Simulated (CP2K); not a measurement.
**NbW in CP2K: the effect of functional**

The system is NbW.

```xyz
2
Lattice="3.7892 0.0000 0.0000 1.8946 3.2815 0.0000 1.8946 1.0938 3.0938" Properties=species:S:1:pos:R:3 pbc="T T T"
Nb    0.0000    0.0000    0.0000
W     3.7892    2.1877    1.5469
```

The cell was built by a generator and needn't be a form met in nature.

Alike in all runs:

* Program: CP2K 2026.2
* Task: atomic charges
* Potentials or basis: POTENTIAL_UZH Nb GTH-PBE-q13, W GTH-PBE-q14; TZVP-MOLOPT-PBE-GTH basis
* Density cutoff: 9184 eV
* k mesh: 9 × 9 × 9
* Occupations: fermi-dirac, width 0.05 eV
* Spin: no spin polarisation

```csv
functional,pressure (GPa)
PBE,0.2
LDA,-7.6
PBEsol,-5.0
BLYP,?
AM05,-5.7
RPBE,2.4
MS2,-1.3
```

What does the run with functional BLYP give?

Pressure 7.5 GPa.

Caveats: the basis of atomic orbitals isn't converged, which shifts pressures, moduli and gaps; the potentials were made for another functional, which shifts forces and pressure (some runs).

Timing: 7 timed runs behind this (inputs of 2 atoms) took 1.7 to 4.6 min of wall time each (median 1.9 min), on one thread of Intel Xeon 6975P-C (Granite Rapids). Launch command: `OMP_NUM_THREADS=1 cp2k.psmp -i nbw_charges.inp -o nbw_charges.out`. The hosts were shared with other jobs.
